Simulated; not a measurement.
Two states of Na3Fe2SbO6

```
Sb Fe Na O
1.0
     5.22223    0.00000    0.00000
     1.73494    6.09070    0.00000
     0.00000    0.00000   14.23582
Sb Fe Na O
1 2 3 6
Direct
  0.10200 0.08963 0.05515
  0.54244 0.21867 0.15283
  0.02291 0.31806 0.25347
  0.09223 0.60453 0.08343
  0.00529 0.86124 0.24665
  0.55799 0.72902 0.15507
  0.84339 0.90769 0.11411
  0.84593 0.36434 0.11709
  0.34590 0.26596 0.03419
  0.39920 0.81431 0.02367
  0.32162 0.50381 0.22330
  0.23933 0.04968 0.18906
```

The numbers come from plane-wave PAW DFT: PBE, 420 eV, 4×3×1 Γ-centred k points, fermi-dirac occupations (width 0.1 eV). Nothing was relaxed.

State A: Fe2 up, Fe3 up (collinear spin). State B: Fe2 down, Fe3 up (collinear spin).

**Question.** Which state is lower, and how do they differ?

**Answer.** State B is lower by 4.3 meV an atom at zero smearing; in free energy at this smearing B lies -5.1 meV an atom from A. So small a gap isn't resolved on this mesh where a state is a metal.

| state | free energy (meV/atom) | largest moment in a small sphere (μB) | net moment (μB/cell) | gap on mesh (eV) | pressure (GPa) | largest force (eV/Å) |
| --- | --- | --- | --- | --- | --- | --- |
| A | 5.1 | 3.41 | 8.33 | metal | 0.5 | 3.28 |
| B | 0.0 | 3.36 | 0.24 | metal | 0.4 | 3.42 |

Origin: a slab in vacuum, so it need not be a known compound. Caveats: the exchange-correlation potential is rough where the density is thin; semilocal functionals often miss the gap of such magnets; the k mesh is coarse if the cell is a metal; atoms or cell far from equilibrium; stress is the mean over slab and vacuum.

Cost: of two timed runs behind this (inputs of 12 atoms), the shorter took 2.4 min of wall time and the longer 3.9 min, on 2 threads (processor not recorded). The program was a development build.
